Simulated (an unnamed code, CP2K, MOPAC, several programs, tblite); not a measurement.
**Many methods on one cell: MgCd₂N₂ (CaAl2Si2 type)**

MgCd₂N₂ (CaAl2Si2 type), relaxed with r2SCAN in the unnamed code, was computed with several methods. It is trigonal, P-3m1 (No. 164); conventional cell a = 3.456 Å, c = 6.713 Å, 13.89 Å³ an atom. Around Mg lie 6 N at 2.34 Å; around Cd lie 3 N at 2.25 Å; around N lie 3 Cd at 2.25 Å and 3 Mg at 2.34 Å. No spin polarisation. The prototype was imposed, so other structures may be more stable.

```cif
data_structure
_symmetry_space_group_name_H-M 'P 1'
_symmetry_Int_Tables_number 1
_cell_length_a 3.4558
_cell_length_b 3.4558
_cell_length_c 6.7131
_cell_angle_alpha 90.000
_cell_angle_beta 90.000
_cell_angle_gamma 120.000
_cell_volume 69.43
loop_
_atom_site_label
_atom_site_type_symbol
_atom_site_fract_x
_atom_site_fract_y
_atom_site_fract_z
_atom_site_occupancy
Mg1 Mg 0.00000 0.00000 0.00000 1
Cd1 Cd 0.33333 0.66667 0.66515 1
Cd2 Cd 0.66667 0.33333 0.33485 1
N1 N 0.33333 0.66667 0.18123 1
N2 N 0.66667 0.33333 0.81877 1
```

Gaps and times are for a single point on this cell; volume and bulk modulus come from each method's own relaxation or energy curve at fixed shape, which is too stiff where a cell has free coordinates or axes. Times are rough, from shared hosts (Arm Neoverse V1), and each method has its own mesh and cell size. A double dagger marks a value from a curve with shape and coordinates held. PM6 (MOPAC) and PM7 (MOPAC): levels, charges or heat of formation failed a check of plausibility, so no values are given. A star marks a curve whose lowest point is an end point. PM6 (MOPAC), PM7 (MOPAC), GFN1-xTB (tblite) treat a cluster of cells at its zone centre, which samples few k points: where these miss a band edge, the gap comes out too large for that reason alone. Gaps from k meshes are read at a limited set of points (mesh, symmetry points, PBE's band edges), so each method's own least gap may be somewhat smaller. xTB and the PM methods were fitted mostly to molecules, and can miss a solid's gap by electronvolts. Minimal bases can be far off for gaps. d marks a direct gap, i an indirect one (no mark: not told apart), a dash a value that wasn't computed or didn't pass its checks.

```
                          method              kind      gap (eV)  own volume (Å³/atom)  bulk modulus (GPa)  atoms computed  processor time
light PBE (260 eV, its own mesh)  light plane-wave  overlap 0.09                     –                   –               5           1.9 s
               GFN1-xTB (tblite)     tight binding             0                     –                   –              90               –
                             PBE         semilocal  overlap 0.09                 14.34                103‡               5            11 s
                  PBE/SZV (CP2K)       small basis  overlap 0.06               15.40*‡                   –               5               –
                          r2SCAN         semilocal  overlap 0.04                 13.89                118‡               5            28 s
                     PM6 (MOPAC)    semi-empirical             –                     –                   –              90               –
                     PM7 (MOPAC)    semi-empirical             –                     –                   –              90               –
                 PBE/DZVP (CP2K)       small basis  overlap 0.07                14.63‡                 97‡               5               –
```

Volumes against r2SCAN's: PBE +3.3 %.

Runs without a result: GFN2-xTB (tblite) (single point).

With PBE and r2SCAN the bands overlap or touch, or nearly. Semilocal functionals can close a real gap, so this doesn't show a metal; small gaps of other methods may in turn close between the points read or with spin-orbit coupling, and the solid may be a semimetal.

Spin-orbit coupling is left out.
